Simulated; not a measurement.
## YSi (CrB-type structure)

Computed with an electronic-structure code (plane waves, PAW, 420 eV cutoff): PBE, scalar-relativistic, no spin polarisation, Γ-centred 10×10×8 mesh, 0.05 eV Gaussian smearing. The datasets are the program's generated set soft_2.

```xyz
4
Lattice="2.1408 -5.2861 0.0000 2.1408 5.2861 0.0000 0.0000 0.0000 3.8331" Properties=species:S:1:pos:R:3 pbc="T T T"
Y     2.1408   -3.7996    0.9583
Y     2.1408    3.7996    2.8749
Si    2.1408   -0.8029    0.9583
Si    2.1408    0.8029    2.8749
```

The structure was built from a prototype; whether the compound forms in it isn't claimed.

The geometry was relaxed with PBE and stays fixed; the gap of the first row includes a band path, the others are on their meshes. A negative pressure means that the level wants a smaller cell.

```tsv
level	k-mesh	gap (eV)	P (GPa)	rough cost (core-min)
PBE	10×10×8	metal	0.0	–
```

Q: And under PBEsol (10×10×8): gap, pressure?

A: Gap zero (metallic), pressure -2.7 GPa; cost roughly 15 core-seconds.

Q: What do the gap and the pressure become under PBE with spin–orbit coupling (10×10×8)?

A: Gap zero (metallic), pressure 0.0 GPa; cost about 120 core-seconds.

Q: And under r²SCAN (10×10×8, 500 eV): gap, pressure?

A: Gap zero (metallic), pressure 0.1 GPa; cost of the order of 40 core-seconds.

Q: What do the gap and the pressure become under LDA (10×10×8)?

A: Gap zero (metallic), pressure -4.8 GPa; cost about 15 core-seconds.

**Why the levels differ.**

To first order a pressure P at this geometry moves the equilibrium volume by ΔV/V ≈ P/B0, with B0 = 90 GPa from PBE's equation of state: PBEsol −2.70/89.7 = −3.0 %, about 21.0 Å³/atom; LDA −4.82/89.7 = −5.4 %, about 20.5 Å³/atom (from 21.69). These are estimates, not relaxations.

The pressures rise from LDA over PBEsol to PBE. The gradient terms favour an uneven density and so weaken the binding; PBEsol's are smaller than PBE's, and LDA has none.

Pressures are a third of the stress tensor's trace; costs are rough, on shared cores (Arm Neoverse V2).
